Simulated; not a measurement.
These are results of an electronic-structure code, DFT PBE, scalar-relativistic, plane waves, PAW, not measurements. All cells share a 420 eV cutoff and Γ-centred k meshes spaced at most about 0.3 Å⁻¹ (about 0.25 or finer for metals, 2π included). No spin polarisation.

Each guess is relaxed in cell and atoms at zero pressure, on a coarse mesh first where it starts far from rest and then on a converged one. The steps can't lower the symmetry of the start, but it can rise. Energies are static (0 K, no zero-point motion).

Two unrelaxed guesses for BaB:

Guess 1.

```
Ba B
1.0
     3.45441    0.00000    0.00000
     0.00000    2.36607    2.38386
     0.00000   -2.36607    2.38386
Ba B
1 1
Direct
  0.00000 0.91032 0.91032
  0.50000 0.58968 0.58968
```

Guess 2.

```
Ba B
1.0
     4.09927    0.00000    0.00000
    -2.04964    3.55007    0.00000
     0.00000    0.00000    4.86244
Ba B
1 1
Direct
  0.33333 0.66667 0.50000
  0.00000 0.00000 0.00000
```

Question: Which guess leads to the lower structure, and by how much?

Answer: Guess 1 ends lower, by 158 meV/atom. Guess 1: Amm2 at 19.5 Å³/atom → Pm-3m (caesium chloride type) at 25.0 Å³/atom; Guess 2: P-6m2 at 35.4 Å³/atom → P-6m2 (tungsten carbide type) at 28.6 Å³/atom. Counting B atoms around Ba (those within 1.25 times the shortest such distance or 1.15 times the sum of covalent radii), the end of guess 1 has Ba 8 and the end of guess 2 has Ba 6. End of guess 1. Conventional cell: a = 3.686 Å. Around Ba lie 8 B at 3.19 Å and 6 Ba at 3.69 Å; around B lie 8 Ba at 3.19 Å and 6 B at 3.69 Å. End of guess 2. Conventional cell: a = 4.260 Å, c = 3.634 Å. Ba has 6 B at 3.06 Å; B has 6 Ba at 3.06 Å.

Ends held by symmetry can be saddle points. Neither end is the lowest form computed: that has space group P6_3/mmc (No. 194) and lies 0.69 eV/atom below the better end. Even the lowest of the cells shown lies +1.04 eV/atom against the elements. Some candidate types were left out of the draw beforehand, so a known form may be missing.
